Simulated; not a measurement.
# Relaxation: CrAuS2

The command:

```bash
dft run input.yaml --threads 2 --pin off --max-ram 4096MiB --backend cpu --events-out ev --progress --plain --runs-dir out
```

input.yaml:

```yaml
crystal:
  lattice:
    - [1.729202, 2.864604, 0.015944]
    - [-1.763919, 2.884648, 0.065504]
    - [-1.854166, 1.064838, 7.286027]
  atoms:
    - { symbol: Au, position: [0.827343, 0.352101, 0.500633] }
    - { symbol: Cr, position: [0.33573, 0.343646, 0.996718] }
    - { symbol: S, position: [0.937588, 0.11341, 0.818464] }
    - { symbol: S, position: [0.729642, 0.542908, 0.181705] }
kpoints:
  mp_grid: { grid: [6, 6, 3], shift: [0.5, 0.0, 0.0] }
magnetization:
  spin_polarized: true
scf:
  occupations: { method: fermi_dirac }
  lower_state_search: "off"
hamiltonian:
  pseudopotentials: { kind: paw }
  xc: r2scan
  hubbard:
    projectors: all-electron-ortho-atomic
    sites: [{ species: Cr, l: d, u_eff: 5.74 }]
basis:
  ecutwfc: 500
  fft_grid_basis: typed
relax:
  max_steps: 60
  cell: { p_target: 0.0 }
output:
  forces: true
  stress: true
  eigenvalues: true
  bader: true
  populations: true
  elf: true
  write_potential: true
  volumetric_format: npy
  dos:
    e_range: [-12, 8]
    de: 0.05
    projected: { site_lists: { Au: [Au], Cr: [Cr], S: [S] } }
checkpoint:
  read: saved_state
```

Origin of the cell: a strained cell with displaced atoms, so it need not be a known compound.

The smearing width isn't typed, so it takes its default of 0.1 eV.

The saved state is a converged single point of the same cell, with its larger moments on Cr2 up.

Output (shortened):

```
Au: projections on atomic orbitals take those of the free atom [Kr 4d10 4f14] 5s2 5p6 5d10 6s1, of charge +0.00 (hamiltonian.pseudopotentials.projection_atoms); the dataset's partial waves le […]
Cr: projections on atomic orbitals take those of the free atom [Ne] 3s2 3p6 3d5 4s1, of charge +0.00 (hamiltonian.pseudopotentials.projection_atoms); the dataset's partial waves leave at most […]
S: projections on atomic orbitals take those of the free atom [Ne] 3s2 3p4, of charge +0.00 (hamiltonian.pseudopotentials.projection_atoms); the dataset's partial waves leave at most 1.6e-7 o […]
band count auto-derived: 29 (N_el = 45.0; filled up to band 23; 27 by the electrons, moments and atoms)
Pseudopotentials: kind: paw
Pseudopotential: Au, paw, valence charge 19, recommended cutoff 500 eV (meta_gga), Au.paw
Pseudopotential: Cr, paw, valence charge 14, recommended cutoff 500 eV (meta_gga), Cr.paw
Pseudopotential: S, paw, valence charge 6, recommended cutoff 500 eV (meta_gga), S.paw
Functional definition: r2SCAN
  exchange = r2scan_x(k0 = k0, k1 = k1, a1 = a1)
  correlation = r2scan_c
[… 16 lines left out …]
Initial density: read from a saved state, or passed on in memory by an earlier SCF of this step, an earlier step, the calling program or the single point that the run made first
Functional: x = r2scan, c = r2scan; τ floored in thin density (d = 2e-4 eV/Å³)
SCF iter   1: F=-18357.478101 eV  HF=-18357.184816 eV  Δρ=4.94e-3  dr2=1.25e-3  dr2_τ=2.15e-2  dr2_m=9.12e-3  M=3.000 μB ∫|m|=4.029 μB
SCF iter   2: F=-18357.495821 eV  HF=-18357.434744 eV  Δρ=3.60e-3  dr2=7.61e-4  dr2_τ=2.02e-3  dr2_m=4.87e-3  M=3.000 μB ∫|m|=4.031 μB
SCF iter   3: F=-18357.498161 eV  HF=-18357.499102 eV  Δρ=1.27e-3  dr2=2.08e-3  dr2_τ=6.27e-5  dr2_m=1.58e-4  M=3.000 μB ∫|m|=4.039 μB
SCF iter   4: F=-18357.499734 eV  HF=-18357.499508 eV  Δρ=2.51e-4  dr2=8.56e-5  dr2_τ=1.01e-5  dr2_m=1.07e-5  M=3.000 μB ∫|m|=4.034 μB
SCF iter   5: F=-18357.499815 eV  HF=-18357.499785 eV  Δρ=1.02e-4  dr2=1.07e-5  dr2_τ=7.98e-7  dr2_m=2.75e-6  M=3.000 μB ∫|m|=4.033 μB
SCF iter   6: F=-18357.499824 eV  HF=-18357.499824 eV  Δρ=2.59e-5  dr2=4.08e-7  dr2_τ=2.25e-8  dr2_m=1.80e-7  M=3.000 μB ∫|m|=4.032 μB
SCF iter   7: F=-18357.499825 eV  HF=-18357.499825 eV  Δρ=1.90e-5  dr2=2.46e-7  dr2_τ=6.98e-9  dr2_m=8.77e-8  M=3.000 μB ∫|m|=4.033 μB
SCF iter   8: F=-18357.499825 eV  HF=-18357.499825 eV  Δρ=1.26e-5  dr2=1.31e-7  dr2_τ=2.29e-9  dr2_m=2.94e-8  M=3.000 μB ∫|m|=4.033 μB
SCF iter   9: F=-18357.499825 eV  HF=-18357.499825 eV  Δρ=2.19e-6  dr2=2.24e-9  dr2_τ=1.40e-10  dr2_m=1.96e-9  M=3.000 μB ∫|m|=4.033 μB
relax step   1: F+E_penalty+E_count = -18357.499825 eV  Δ(F+E_penalty+E_count) = +0.000e0 eV  max|allowed force component| = 7.945e-1 eV/Å  Δτ_max = 0.0000 Å  P = +7.903 GPa  Ω = 72.746 Å³  ( […]
relax step   2: F+E_penalty+E_count = -18357.776864 eV  Δ(F+E_penalty+E_count) = -2.770e-1 eV  max|allowed force component| = 4.540e-1 eV/Å  Δτ_max = 0.0346 Å  P = +2.783 GPa  Ω = 77.703 Å³ […]
relax step   3: F+E_penalty+E_count = -18357.847123 eV  Δ(F+E_penalty+E_count) = -7.026e-2 eV  max|allowed force component| = 8.541e-2 eV/Å  Δτ_max = 0.0222 Å  P = +0.610 GPa  Ω = 80.837 Å³ […]
relax step   4: F+E_penalty+E_count = -18357.850810 eV  Δ(F+E_penalty+E_count) = -3.687e-3 eV  max|allowed force component| = 5.631e-3 eV/Å  Δτ_max = 0.0093 Å  P = -0.074 GPa  Ω = 81.958 Å³ […]
relax step   5: F+E_penalty+E_count = -18357.850887 eV  Δ(F+E_penalty+E_count) = -7.660e-5 eV  max|allowed force component| = 9.035e-4 eV/Å  Δτ_max = 0.0028 Å  P = +0.005 GPa  Ω = 81.857 Å³ […]
relax step   6: F+E_penalty+E_count = -18357.854379 eV  Δ(F+E_penalty+E_count) = -3.492e-3 eV  max|allowed force component| = 1.388e-3 eV/Å  Δτ_max = 0.0000 Å  P = +0.010 GPa  Ω = 81.857 Å³  stress off target by 2.08e-2 GPa […]
SCF 6 converged in 10 iterations: F = -18357.854379 eV  dr2 = 1.55e-11
basis re-selected at this cell: Δ(F+E_penalty+E_count) = -3.492e-3 eV, ΔP = +0.005 GPa vs the last step (what re-selecting the basis moved, of the pressure what is left beyond the Pulay corre […]
SCF converged after 10 iterations
Magnetization: 3.0003 μB (24.0001 up, 20.9999 down)
Absolute magnetization: 4.4204 μB (∫|ρ↑−ρ↓|, with the PAW one-centre terms)
Spin contamination: 0.3882 ħ² per cell (⟨S²⟩ above its minimum at these occupations)
Per-site moments (μB) at R_I (Å): [(-0.062354, 0.943655), (3.280545, 1.014462), (-0.235559, 0.943659), (-0.235558, 0.943655)]
Free energy (F): -18357.854379 eV
Harris-Foulkes:  -18357.854379 eV  (|F-HF|=3.64e-12)
Internal energy: -18357.851287 eV  (E = F + TS)
E sigma→0 (E₀):  -18357.852833 eV
Entropy (-TS):   -0.003092 eV (-0.773 meV/atom)
Fermi energy:    8.897982 eV
--- Per-component energies (eV) ---
  E_band       = -718.220128
  E_kinetic    = 1159.773719
  E_local      = -4833.038522  (includes V_loc(G=0)·N_el)
  E_nonlocal   = 214.211952
  E_hartree    = 2017.931071
  E_xc         = -537.453776
  E_vxc        = -693.631956  (∫ρ·V_xc dr)
  E_hubbard    = 2.585322  (on-site DFT+U / exact-exchange correction)
  E_vhub       = -7.861126  (the Hubbard potential's part of the band-sum identity)
  E_paw        = -12155.795881  (= ΣΔE_a)
  E_vpaw       = -636.219059  (= ΣTr[D̂ρ^β])
  E_aug_tail   = 0.000974  (compensation charges beyond the density's cutoff)
  E_vtau       = 42.681778  (kinetic-family band-sum trace: ∫τ·v_τ [+ j·A + Jᵃ·Aᵃ] dr)
  E_ewald      = -4225.397961
  E_core_change = -0.668185  (= ΣΔE_core)
  E_smearing   = -0.003092  (= −TS)
  Σ components = -18357.854379   (vs F -18357.854379, Δ=0.00e0)
--- Forces (eV/Å), atoms counted from 1 ---
  atom   1  Au     0.000056    -0.000149     0.000080
  atom   2  Cr    -0.000083     0.000108    -0.000010
  atom   3  S      0.000220     0.000222     0.001321
  atom   4  S     -0.000198    -0.000168    -0.001388
  max |Σ_I F_I| component: 1.26e-5 eV/Å
--- Stress (GPa, compression-positive) ---
        0.008439      -0.001967       0.006563
       -0.001967       0.008302      -0.005411
        0.006564      -0.005408       0.013933
  P = ⅓ Tr σ = 0.0102 GPa (0.102 kbar)
Occupation matrices written to <dir>
--- Relaxed structure (5 steps of the walk, 5 accepted, 1 SCFs on fresh bases) ---
  F+E_penalty+E_count = -18357.854379 eV   max|allowed force component| = 1.388e-3 eV/Å   (the final SCF, on the basis selected at the relaxed cell)
  cell:  # Å, volume = 81.8573 Å³
    - [1.820571, 3.153463, -0.000512]
    - [-1.820869, 3.153637, -0.000861]
    - [-1.825040, 1.054516, 7.127875]
  atoms:
    - { symbol: Au, position: [0.832578, 0.338031, 0.499380] }
    - { symbol: Cr, position: [0.332575, 0.338009, 0.999380] }
    - { symbol: S, position: [0.939355, 0.124262, 0.820306] }
    - { symbol: S, position: [0.725795, 0.551763, 0.178454] }
--- Löwdin populations: 4 sites ---
  site symbol       q [e]    m [muB]
     0     Au     18.6794    -0.0415
     1     Cr     13.0713     3.7282
     2      S      6.5047    -0.3736
     3      S      6.5047    -0.3736
  spilling = 0.005331 (of n_electrons = 45.000000)
--- Bader charges: 4 sites ---
  site symbol  charge [e]  shift [e]    m [muB]
     0     Au      0.1903     0.0042    -0.0688
     1     Cr      1.4375     0.0016     3.5088
     2      S     -0.8139     0.0029    -0.2198
     3      S     -0.8139     0.0029    -0.2198
  estimated error of the sums over rays = 2.8e-4 e
```

Before:

Space group P1 (No. 1); the run's cell has a = 3.346 Å, b = 3.382 Å, c = 7.593 Å, α = 74.60°, β = 90.09°, γ = 62.56°. Shortest distances: Au–S 2.30 Å, Cr–S 2.30 Å, S–S 3.20 Å, Au–Au 3.35 Å, Cr–Cr 3.35 Å.

After:

Space group R-3m (No. 166); the run's cell has a = 3.641 Å, b = 3.642 Å, c = 7.433 Å, α = 75.79°, β = 90.00°, γ = 60.00°. Shortest distances: Au–S 2.29 Å, Cr–S 2.46 Å, S–S 3.31 Å.

| Property | Result |
| --- | --- |
| Free energy lowered by | 88.6 meV/atom |
| Volume change | 12.52 % |
| Final pressure | 0.01 GPa |
| Relaxation steps listed | 6 |
| Site moments at the end (small spheres, which read low) | Cr2 +3.3 μB |
| Total moment | 3.00 μB |

Caveats: no dispersion correction, so spacings can come out too large where layers or molecules are weakly bound; no spin-orbit coupling, though heavy elements are present; the magnetic state was chosen at the start cell and may not be the lowest after relaxing.

The run took 4.6 min on 2 threads of Arm Neoverse V1, on a shared host, peak memory 0.79 GiB, from a saved density.
